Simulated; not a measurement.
Method: DFT PBE, scalar-relativistic, plane waves, PAW, and for the lanthanide a 4f-in-core norm-conserving potential. All cells share a 690 eV cutoff and Γ-centred k meshes spaced about 0.3 Å⁻¹ or finer (0.25 for metals, 2π included). Collinear spin where magnetic atoms keep a moment.

Temperature and zero-point effects are left out.

Compare these two cells of HoCoN2, each relaxed at this level.

A. (ferromagnetic moments up to 1.9 μB)

```
CELL_PARAMETERS angstrom
3.27000 0.00000 0.00000
0.00000 3.27000 0.00000
0.00000 0.00000 4.43010
ATOMIC_POSITIONS crystal
Ho 0.00000 0.00000 0.50000
Co 0.50000 0.50000 0.00000
N 0.00000 0.00000 0.00000
N 0.50000 0.50000 0.50000
```

B. (ferromagnetic moments up to 0.9 μB)

```
CELL_PARAMETERS angstrom
-1.90529 1.90529 3.93404
1.90529 -1.90529 3.93404
1.90529 1.90529 -3.93404
ATOMIC_POSITIONS crystal
Ho 0.80988 0.80988 0.00000
Co 0.16126 0.16126 0.00000
N 0.16548 0.66548 0.50000
N 0.66548 0.16548 0.50000
```

Task: Which form is favoured at zero pressure, and by what margin per atom?

Result: B is lower, by 47 meV/atom. A has Ho and Co ordered on rock salt sites, space group P4/mmm (No. 123), 11.8 Å³/atom and no gap on its mesh; B has space group I4mm (No. 107), 14.3 Å³/atom and no gap. Counting N atoms around Co and Ho (those within 1.25 times the shortest such distance or 1.15 times the sum of covalent radii, 1.27 where that leaves under three), A has Ho 6, Co 6 and B has Ho 4, Co 4. The lower one is the more open, so pressure narrows the difference. Both come from trial cells of a structure search, whose lowest cell (P4/mmm, 11.4 Å³/atom) lies 0.34 eV/atom below the lower of the two.

Another magnetic order may lie lower. Cells relaxed within their symmetry can be saddle points. Some types were kept out of the candidates beforehand, so the set may lack a known form.

The lanthanide is trivalent by construction, without f bands, f moments or other valences.

Timing: 3 of the runs behind this (PBE cell relaxation; inputs of 4 to 8 atoms) needed 4.3 to 15 min of wall time each, on one thread of Arm Neoverse V1. Launch command: `dft run input.yaml --threads 1 --pin off --max-ram 2816MiB --backend cpu --events-out ev --progress --plain --runs-dir out`. The hosts were shared, and the program was a development build.
